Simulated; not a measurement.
What a trial cell of Zr2B relaxes into

Theory: DFT PBE, scalar-relativistic, plane waves, PAW. Cutoff 420 eV, Γ-centred k mesh, Gaussian smearing, no spin polarisation in the final step.

The start puts Zr2B on the 3R molybdenite structure type (R3m, No. 160), with B in place of Mo, Zr in place of S, at a guessed volume.

```
CELL_PARAMETERS angstrom
1.39467 0.80521 5.39995
-1.39467 0.80521 5.39995
0.00000 -1.61043 5.39995
ATOMIC_POSITIONS crystal
Zr 0.74840 0.74840 0.74840
Zr 0.58490 0.58490 0.58490
B 0.00000 0.00000 0.00000
```

Cell and atoms relax at zero pressure; the relaxation can't lower the symmetry of the start. After a coarse first stage the cell is made exact in the group found at 0.06 Å.

Energies over the elements count from the elements' standard structures at the same level, with no empirical corrections.

(1) Which crystal results?

(2) What are its volume, energy, density and gap?

Answers

(1) It keeps R3m (No. 160). The result has the 3R molybdenite structure. Conventional cell: a = 3.430 Å, c = 16.235 Å. Zr on Wyckoff site a (1 atom of the primitive cell) is coordinated by 3 B at 2.43 Å; Zr on Wyckoff site a (1 atom of the primitive cell) has 3 B at 2.43 Å; around B lie 6 Zr at 2.43 Å.

```cif
data_structure
_symmetry_space_group_name_H-M 'R3m:H'
_symmetry_Int_Tables_number 160
_cell_length_a 3.4303
_cell_length_b 3.4303
_cell_length_c 16.2353
_cell_angle_alpha 90.000
_cell_angle_beta 90.000
_cell_angle_gamma 120.000
_cell_volume 165.45
loop_
_atom_site_label
_atom_site_type_symbol
_atom_site_symmetry_multiplicity
_atom_site_Wyckoff_symbol
_atom_site_fract_x
_atom_site_fract_y
_atom_site_fract_z
_atom_site_occupancy
Zr1 Zr 3 a 0.00000 0.00000 0.24614 1
Zr2 Zr 3 a 0.33333 0.66667 0.08718 1
B1 B 3 a 0.00000 0.00000 0.00005 1
```

(2) The volume per atom is 18.38 Å³. The density is 5.82 g/cm³ and the energy over the elements is 0.05 eV/atom. The gap on the 15×15×15 mesh is 0 eV (a metal).

The final run used a 15×15×15 mesh on its 3-atom cell and 0.10 eV smearing. The k mesh leaves about 4 meV/atom of noise in metals. A structure relaxed within its symmetry needn't be a true minimum.

Cost: 5 timed runs behind this (inputs of 2 to 12 atoms) needed 0.82 s to 4.6 min of wall time each (median 16 s), on 1 to 8 threads (processor not recorded). Of these: PBE single point, 16 s on one thread; PBE cell relaxation (2 runs), 2.9 to 4.6 min each on one thread. Launch command of the longest: `dft run input.yaml --threads 1 --pin off --max-ram 2560MiB --backend cpu --events-out ev --progress --plain --runs-dir out`. This isn't a like-for-like benchmark. The program was a development build.
